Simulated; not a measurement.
## TiGe2 — 73Ge nuclear quadrupole resonance

Cell: a structure deposited in the COD, its atoms then relaxed with PBE in this cell.

```cif
data_TiGe2
_symmetry_space_group_name_H-M 'Fddd:1'
_symmetry_Int_Tables_number 70
_cell_length_a 5.0300
_cell_length_b 8.5940
_cell_length_c 8.8640
_cell_angle_alpha 90.000
_cell_angle_beta 90.000
_cell_angle_gamma 90.000
loop_
_atom_site_label
_atom_site_type_symbol
_atom_site_symmetry_multiplicity
_atom_site_Wyckoff_symbol
_atom_site_fract_x
_atom_site_fract_y
_atom_site_fract_z
Ti Ti 8 a 0.0000 0.0000 0.0000
Ge Ge 16 g 0.5000 0.5000 0.6700
```

One atom of each set is listed; the run and its k-mesh use a cell of 6 atoms with edges of 6.17, 5.10, 4.98 Å.

The numbers come from a DFT calculation (r2SCAN, plane waves and PAW, scalar-relativistic, 500 eV cutoff, Γ-centred 12×12×12 k-points, Fermi–Dirac smearing 0.05 eV).

73Ge: I = 9/2, Q = -196.0 mb (year-2017 value). Static lattice, zero field.

Q: Predict the zero-field 73Ge lines of each site.

A: For I = 9/2 and η = 0 the lines are |C_Q|/24 times 1, 2, 3 and 4; η shifts the lowest up most. At large η the states mix, and weaker lines appear at sums of the main ones; lines under 5 % of the strongest are left out.

```
site  atoms  V_zz (10²¹ V/m²)  C_Q (MHz)     η        line frequencies (MHz)
  Ge      4            -12.57       59.6  0.29  3.85, 4.66, 7.33, 8.51, 9.86
```

At this cell the principal stresses reach 5 GPa in size with r2SCAN, which can matter for small gradients. With no gap above 0.1 eV, as in a metal, the gradients can converge slowly in k.

Timing: the run behind this (6 atoms in its input) took 2.9 min on one thread of Intel Xeon Platinum 8488C (Sapphire Rapids), with a peak memory of 1.5 GiB. The command was `dft run input.yaml --threads 1 --pin off --max-ram 3072MiB --backend cpu --events-out ev --progress --plain --runs-dir out`. The host was shared, so the time is rough. The program was a development build.
